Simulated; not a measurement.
Level of theory: DFT PBE, scalar-relativistic, plane waves, PAW. Settings: cutoff 420 eV, Γ-centred meshes spaced at most about 0.3 Å⁻¹, and about 0.25 Å⁻¹ or finer for metals (2π included), Gaussian smearing. No spin polarisation.

Each guess is relaxed in cell and atoms at zero pressure, on a coarse mesh first where it starts far from rest and then on a converged one. The steps can't lower the symmetry of the start, but it can rise. Energies are static (0 K, no zero-point motion).

Two unrelaxed guesses for InGaN₂:

A.

```xyz
4
Lattice="2.9331 0.0000 0.0000 -1.4665 2.5401 0.0000 0.0000 0.0000 7.9721" Properties=species:S:1:pos:R:3 pbc="T T T"
In    1.4665    0.8467    0.0000
Ga    0.0000    0.0000    3.9861
N     1.4665    0.8467    2.4714
N     1.4665    0.8467    5.5008
```

B.

```xyz
4
Lattice="3.5190 0.0000 0.0000 0.0000 3.5190 0.0000 0.0000 0.0000 5.3289" Properties=species:S:1:pos:R:3 pbc="T T T"
In    0.0000    0.0000    2.6644
Ga    1.7595    1.7595    2.6644
N     0.0000    0.0000    0.6438
N     0.0000    0.0000    4.6851
```

Question: Where do they end, and which end is lower?

Answer: B ends lower, by 0.49 eV/atom. A: P-6m2 at 14.8 Å³/atom → P-6m2 at 13.8 Å³/atom; B: P4/mmm at 16.5 Å³/atom → P4/mmm at 40.7 Å³/atom. Counting N atoms around Ga and In (those within 1.25 times the shortest such distance or 1.15 times the sum of covalent radii, 1.27 where that leaves under three; a plus sign parts nearer from farther groups; the shortest distance is added where it exceeds 1.18 times the sum of covalent radii), the end of A has In 2, Ga 6 and the end of B has In 2+2 from 4.5 Å, Ga 8+8 from 5.4 Å. The end of B holds N–N pairs as short as in free N₂ molecules (shortest 1.10 Å); in the end of A the shortest N–N distance is 2.22 Å. End of A. Conventional cell: a = 3.143 Å, c = 6.432 Å. In has 2 N at 2.11 Å; around Ga lie 6 N at 2.13 Å; N is surrounded by 1 In at 2.11 Å, 3 Ga at 2.13 Å and 1 N at 2.22 Å. End of B. Conventional cell: a = 4.000 Å, c = 10.186 Å. In is surrounded by 4 Ga at 2.83 Å; around Ga lie 4 In at 2.83 Å; N is surrounded by 1 N at 1.10 Å.

Ends held by symmetry can be saddle points. Neither end is the lowest form computed: that has the chalcopyrite type, space group I-42d (No. 122) and lies 0.39 eV/atom below the better end. Even the lowest of the cells shown lies +0.25 eV/atom against the elements. No dispersion correction is applied, so the spacing and binding between layers, chains or molecules are poorly described (P4/mmm), and this can change margins and order among such cells. Some structure types and database cells were kept out of the candidates from the start, so a known form may be missing.
